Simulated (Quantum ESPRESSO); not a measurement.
A run of Quantum ESPRESSO 7.5:

pw.in

```
&CONTROL
  calculation = 'scf'
  prefix = 'pwscf'
  outdir = './tmp'
  pseudo_dir = './pseudo'
  tprnfor = .true.
  disk_io = 'nowf'
/
&SYSTEM
  ibrav = 0
  A = 4.09472573
  nat = 2
  ntyp = 2
  ecutwfc = 70
  nbnd = 18
  input_dft = 'hse'
  occupations = 'smearing'
  smearing = 'fd'
  degauss = 0.00367493
  nqx1 = 4
  nqx2 = 4
  nqx3 = 4
  ecutfock = 140
/
&ELECTRONS
  conv_thr = 1d-07
  electron_maxstep = 120
  mixing_beta = 0.5
  adaptive_thr = .true.
/
ATOMIC_SPECIES
Pt   195.0840 Pt_ONCV_PBE-1.2.upf
S     32.0600 S_ONCV_PBE-1.2.upf
CELL_PARAMETERS alat
   0.0000000000    0.7071067810    0.7071067810
   0.7071067810    0.0000000000    0.7071067810
   0.7071067810    0.7071067810    0.0000000000
ATOMIC_POSITIONS alat
Pt     0.0000000000    0.0000000000    0.0000000000
S      0.3535533905    0.3535533905    0.3535533905
K_POINTS automatic
4 4 4 0 0 0
```

Potentials or basis: SG15 PBE 1.2.

Launch:

```console
$ OMP_NUM_THREADS=1 mpirun -n 2 pw.x -nk 2 -in pw.in > pw.out
```

Hardware: 2 MPI ranks on Arm Neoverse V2, on a shared host.

How long does it take, and how much memory?

Wall time 4.9 min on 2 MPI ranks on Arm Neoverse V2, on a shared host, peak memory 1.1 GiB a rank. Counts: scf iterations 15, k pools 2, bands 18, k points 8, g dense 25893.
